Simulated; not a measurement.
# SiC: the cost of one run

Method: DFT r2SCAN, scalar-relativistic, plane waves, PAW.

28 further runs of the same task are left out: 28 set aside as unsound or not needed.

## Step 1: The structure to begin with

Symmetry: P3m1, No. 156, trigonal system. Conventional cell: a = 2.925 Å, b = 2.925 Å, c = 28.000 Å, α = 90.00°, β = 90.00°, γ = 120.00°. C (site symmetry 3m) has 3 Si at 1.69 Å as nearest neighbours. Around Si (site symmetry 3m) lie 3 C at 1.69 Å.

Structure file:

```cif
data_structure
_symmetry_space_group_name_H-M 'P 1'
_symmetry_Int_Tables_number 1
_cell_length_a 2.9250
_cell_length_b 2.9250
_cell_length_c 28.0000
_cell_angle_alpha 90.000
_cell_angle_beta 90.000
_cell_angle_gamma 120.000
_cell_volume 207.46
loop_
_atom_site_label
_atom_site_type_symbol
_atom_site_fract_x
_atom_site_fract_y
_atom_site_fract_z
_atom_site_occupancy
C1 C 0.33333 0.66667 0.50255 1
Si1 Si 0.66667 0.33333 0.49745 1
```

This is the geometry of the first run shown, built on a cell relaxed beforehand with the same method.

## Step 2: The scan

Atoms count from 1 in the order of the input.

The lattice constant and the buckling of a sheet are varied, nothing relaxed.

First coordinate, lattice constant a of the sheet (both vectors scaled alike): 8 values from 2.925 to 3.202 Å. Second coordinate, buckling: height of C1 above Si2: 8 values from 0.000 to 1.000 Å.

Nothing else is relaxed. Points are written as (first, second).

## Step 3: Grid point (2.925 Å, 0.143 Å)

The sheet is isolated along c: the input cuts the Coulomb interaction between periodic copies.

Input file input.yaml:

```yaml
crystal:
  lattice:
    - [2.925, 0.0, 0.0]
    - [-1.4625, 2.5331243061, 0.0]
    - [0.0, 0.0, 28.0]
  atoms:
    - { symbol: C, position: [0.3333333333, 0.6666666667, 0.5025535714] }
    - { symbol: Si, position: [0.6666666667, 0.3333333333, 0.4974464286] }
  periodic: [true, true, false]
basis:
  ecutwfc: 500
kpoints:
  mp_grid: { grid: [9, 9, 1] }
hamiltonian:
  xc: r2scan
scf:
  occupations: { method: gaussian, width: 0.02 }
output:
  forces: true
  stress: true
  eigenvalues: true
```

Command:

```
> dft run input.yaml --threads 1 --pin off --max-ram 3072MiB --backend cpu --events-out ev --progress --plain --runs-dir out
```

Q: Estimate wall time and peak memory on 1 thread of Arm Neoverse V1, shared host.

About 12 s, with a peak of 0.83 GiB.
